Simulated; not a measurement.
## Charge transition levels of Sb started on a Si site next to H started in the widest void in α-quartz SiO2

Supercell of 73 atoms (a = 9.902 Å, b = 9.902 Å, c = 10.886 Å, α = 90.00°, β = 90.00°, γ = 120.00°), the single k point (¼, ¼, ¼) without its symmetry partners, the program with PAW and plane waves, without spin–orbit coupling. Each charge state was relaxed with PBEsol; other functionals are single points on PBEsol atoms; where several starts ran, each row takes the lowest. The valence top and gap of the host come from its small cell on a dense mesh, with the band extrema sought between the mesh points, lined up by the mean potential. Energies hold the monopole and alignment terms (assumed dielectric constant 4.5) and put the Fermi level at the host's valence top.

PBEsol (host gap 5.72 eV):

```csv
charge,energy less that of q = +1 (eV),moment (μB),nearest atoms to the placed atom or the middle of the vacant sites (Å)
+1,0.000,1.0,"O 1.93, O 1.93, O 1.97, O 2.00"
0,1.880,0 (no spin),"H 1.69, O 1.92, O 1.93, O 1.94"
```

(1) Where do the PBEsol transition levels lie? A level (q/q′) is [E(q′) − E(q)]/(q − q′).

HSE06 (host gap 7.67 eV):

```
charge  energy less that of q = +1 (eV)  moment (μB)  nearest atoms to the placed atom or the middle of the vacant sites (Å)
    +1                            0.000          1.0                                          O 1.93, O 1.93, O 1.97, O 2.00
     0                            2.854  0 (no spin)                                          H 1.69, O 1.92, O 1.93, O 1.94
```

(2) Where do the HSE06 transition levels lie? A level (q/q′) is [E(q′) − E(q)]/(q − q′).

(3) By HSE06 the formation energies against the elements at the valence top are 4.31 eV (q = +1), 7.16 eV (q = 0). Which of these states is stable with the Fermi level 5.75 eV above the valence top?

Each state relaxed from few starts and may have missed a lower structure; the structure can change with the charge, also beyond the atoms listed.

Answers

(1) Among the charges computed, from the valence top: (+1/0) at 1.88 eV.

(2) Among the charges computed, from the valence top: (+1/0) at 2.85 eV.

(3) E(q) + q·E_F gives 10.06 eV (q = +1), 7.16 eV (q = 0), so q = 0 (charges beyond the list could lie lower).

The neutral state contains an Sb–H bond: the 1.69 Å separation is typical of a covalent antimony hydride, and the three listed Sb–O distances stay short. This suggests four-valent silicon has been replaced by Sb(V), with the fifth valence electron paired with that of hydrogen in the bond rather than left in a donor state or an Sb 5s lone pair. The even electron count fits this picture, though the zero moment was imposed.

In the positive state hydrogen is no longer among the nearest neighbours listed, and one unpaired electron remains. It could sit on atomic hydrogen beside Sb(V), or on Sb(IV) with a proton bound to oxygen; the total moment cannot decide. Losing the bonding pair probably explains why (+1/0) lies in the lower half of the gap with both functionals, the higher HSE06 value probably reflecting a lowered oxygen 2p valence top. Without separated Sb and H as a reference, the binding energy of the pair remains unknown.

Run times: 16 of the runs behind this (inputs of 2 to 73 atoms) took 1.5 s to 23 min of wall time each (median 19 s), on 2 to 8 threads of AMD EPYC 7R13 or Arm Neoverse V2 (where recorded), plus one NVIDIA GB200 or GB300 or H100 GPU for 11 of the runs. Of these: PBEsol single point (6 runs, 2 to 72 atoms), 1.5 to 27 s each on 7 to 8 threads, plus one NVIDIA GB300 GPU for 4 of the runs; HSE06 single point (8 runs, 2 to 73 atoms), 2.8 s to 23 min each on 2 to 8 threads, plus one NVIDIA GB200 or GB300 or H100 GPU for 5 of the runs; PBEsol relaxation (73 atoms), 42 s on one NVIDIA GB200 GPU, with 8 threads. Each time covers all that its run computed. Some machines were shared, and the program was a development build.
